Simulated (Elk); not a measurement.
## A metal with nuclear charge 47.20 (Ag–Cd)

The nuclei carry fractional charges, and the cell as many electrons: an alchemical model of alloying.

Elk 11.2.3 (with local patches), all-electron APW+lo, PBE, scalar-relativistic bands, R·Kmax = 7.5, lmax = 8, energies extrapolated to zero smearing, Fermi–Dirac smearing of 0.082 eV, spheres of 2.60 bohr, meshes bcc 16×16×16, fcc 15×15×15, hcp 15×15×8; all structures at 19.83 Å³/atom, hcp at c/a = 1.62. For eight real non-magnetic metals such differences agreed with a second LAPW code within 2 meV/atom on the same meshes, but the meshes themselves leave up to 10 meV/atom. N(EF) comes from the interpolated density of states. The volume was set, not relaxed.

Task: Which structure is lowest at this volume?

Result: fcc, 3 meV/atom below hcp, too close to call on these meshes:

```tsv
structure	E − E(bcc, no spin) (meV/atom)	N(EF), interpolated DOS (states/eV/atom)
bcc	0.0	0.32
fcc	-26.0	0.30
hcp	-23.0	0.29
```

Cost: 3 timed runs behind this needed 15 to 37 s of wall time each, on one thread of Arm Neoverse V1. Launch command: `OMP_NUM_THREADS=1 elk`. The hosts were shared with other jobs.
